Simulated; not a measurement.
**Ta2NbO4, before and after**

The guess for Ta2NbO4 was made by a generator: random cell by space group and Wyckoff sites (Amm2, No. 38). Lengths were set from tabulated atomic sizes, so they are only a guess.

POSCAR.start

```
Ta Nb O
1.0
     5.56637    0.00000    0.00000
     0.00000    3.25805    2.52989
     0.00000   -3.25805    2.52989
Ta Nb O
2 1 4
Direct
  0.69055 0.71082 0.71082
  0.30945 0.71082 0.71082
  0.50000 0.05588 0.05588
  0.31119 0.07753 0.83606
  0.68881 0.83606 0.07753
  0.31119 0.83606 0.07753
  0.68881 0.07753 0.83606
```

Computed with an electronic-structure code, DFT PBE, scalar-relativistic, plane waves, PAW. Cutoff 420 eV, Gaussian smearing, Γ-centred meshes. Cell and atoms relax first on a coarse mesh, the cell is then made exact in the group found at 0.06 to 0.08 Å, and last on a converged mesh; the steps can't lower the symmetry of their start. No spin polarisation.

POSCAR.end

```
Ta Nb O
1.0
     6.00853    0.00000    0.00000
     0.00000    2.82766    2.83659
     0.00000   -2.82766    2.83659
Ta Nb O
2 1 4
Direct
  0.71679 0.68291 0.68291
  0.28321 0.68291 0.68291
  0.50000 0.16162 0.16162
  0.26637 0.18467 0.70396
  0.73363 0.70396 0.18467
  0.26637 0.70396 0.18467
  0.73363 0.18467 0.70396
```

The symmetry stays Amm2 (No. 38). The volume per atom grows by 5.0 %, from 13.1 to 13.8 Å³. The shortest distance goes from 1.41 Å (Nb–O) to 2.00 Å (Ta–O). The end is written in a standard setting, so origin, axes and order of atoms can differ from the start's.

| Quantity | Value |
| --- | --- |
| Volume per atom | 13.77 Å³ |
| Density | 8.94 g/cm³ |
| Energy over the elements | −1.89 eV/atom |
| Gap on the 6×8×8 mesh of the 7-atom cell | 0 eV (a metal) |

Energies over the elements count from the elements' standard structures at the same level (O₂ as a molecule), with no fitted energy shifts.

The last run used Gaussian smearing of 0.10 eV. Spin–orbit coupling, which can matter for Ta, is left out. An odd number of electrons in the primitive cell allows no gap without spin; a larger cell or a magnetic state could open one. A structure relaxed within its symmetry needn't be a true minimum. Another cell of the same search, in Amm2, lies 37 meV/atom lower, so this cell isn't the stable form at this level.

Wall times with 7 atoms in the input, where recorded: PBE single point (2 runs), 26 to 34 s each; PBE cell relaxation (3 runs), 2.4 to 8.8 min each. They ran on one thread of AMD EPYC 7R43 (Zen 3). Launch command: `dft run input.yaml --threads 1 --pin off --max-ram 2560MiB --backend cpu --events-out ev --progress --plain --runs-dir out`. The times give a sense of scale, and aren't a controlled comparison. The hosts were shared, and the program was a development build.
